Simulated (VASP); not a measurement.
A run of VASP 6.6.1:

Contents of INCAR:

```
ALGO     = Fast           # electronic algorithm
EDIFF    = 1E-7           # SCF threshold, eV
ENCUT    = 520            # plane-wave cutoff, eV
GGA      = PE             # functional
ISIF     = 2              # what is computed and relaxed
ISMEAR   = 1              # smearing method
LASPH    = True           # aspherical terms in the spheres
LCHARG   = False          # write CHGCAR
LREAL    = False          # projectors in reciprocal space
LWAVE    = False          # write WAVECAR
NBANDS   = 24             # bands
NELM     = 100            # most SCF steps
PREC     = Accurate       # precision mode
SIGMA    = 0.15           # smearing width, eV
```

The input KPOINTS:

```
k-points
0
Gamma
  2 4 4
```

The input POSCAR:

```
Na3S2
1.0
   -3.3197650000      6.2850670000      3.2543010000
    3.3490910000     -0.0362940000      3.3562150000
    3.2634400000      3.0896920000      0.0493570000
S Na
2 3
Direct
    0.9979154598      0.0226928853      0.9753331694
    0.4873209390      0.4500276342      0.0353036972
    0.1145531696      0.3587744066      0.2211735061
    0.3768466196      0.1636053835      0.7244530007
    0.8508626485      0.5907210849      0.7926508136
```

Potentials or basis: VASP PAW PBE potentials, release 64 (S, Na_pv).

Run with:

```console
$ cat potpaw_PBE.64/S/POTCAR potpaw_PBE.64/Na_pv/POTCAR > POTCAR
$ mpirun -np 1 vasp_std > vasp.out
```

Hardware: 1 thread of Intel(R) Xeon(R) Platinum 8488C (Sapphire Rapids), on a shared host.

Task: How long does it take, and how much memory?

Result: Run time: 69 s on 1 thread of Intel(R) Xeon(R) Platinum 8488C (Sapphire Rapids), on a shared host, peak memory 0.26 GiB. Counts: scf iterations 19, k points 20.
